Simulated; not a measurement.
The elements of this relaxed trial crystal are hidden behind letters.

```
lattice vectors (Å)
   5.2709    0.0000    0.0000
  -2.6355    4.5648    0.0000
   0.0000    0.0000    4.8605
fractional positions
X 0.6578 0.0000 0.2550
X 0.0000 0.6578 0.2550
X 0.3422 0.3422 0.2550
X 0.0000 0.3422 0.7450
X 0.3422 0.0000 0.7450
X 0.6578 0.6578 0.7450
Z 0.3333 0.6667 0.5000
Z 0.6667 0.3333 0.5000
```

These are results of DFT PBE, scalar-relativistic, plane waves, PAW, not measurements. Cutoff 420 eV, Γ-centred 6×6×6 mesh (8-atom cell), Gaussian smearing of 0.10 eV, no spin polarisation.

- Space group: P-31m (No. 162)
- Conventional cell: a = 5.271 Å, c = 4.860 Å
- Volume per atom: 14.62 Å³
- Density: 4.42 g/cm³
- Formation energy: −0.40 eV/atom
- Gap on the 6×6×6 mesh of the 8-atom cell: 0 eV (a metal)

Energies are uncorrected and count from the elements' standard states at the same level.

Question: X is a d-block element of period 4 and Z is a p-block element of period 2. Which elements are they?

Answer: X = Ti, Z = C, so the formula is Ti3C. Density times volume gives a mean mass of 4.42 × 14.62/1.6605 = 38.9 u per atom, and this set has 38.9 u. Among the elements that the hints allow, noble gases aside, only these give it. Ti is surrounded by 2 C at 2.10 Å and 12 Ti at 2.90–3.12 Å; around C lie 6 Ti at 2.10 Å.

A structure relaxed within its symmetry needn't be a true minimum. Another cell of the same search, in P-3m1, lies 38 meV/atom lower, so this cell isn't the stable form at this level.

Wall time of the runs, where recorded: PBE cell relaxation (3 runs, 4 to 8 atoms), 26 to 58 s each; PBE single point (8 atoms), 39 s. They ran on one thread of Intel Xeon at 2.7 GHz. Launch command: `dft run input.yaml --threads 1 --pin off --max-ram 2560MiB --backend cpu --events-out ev --progress --plain --runs-dir out`. This isn't a like-for-like benchmark. The hosts were shared with other jobs. The program was a development build.
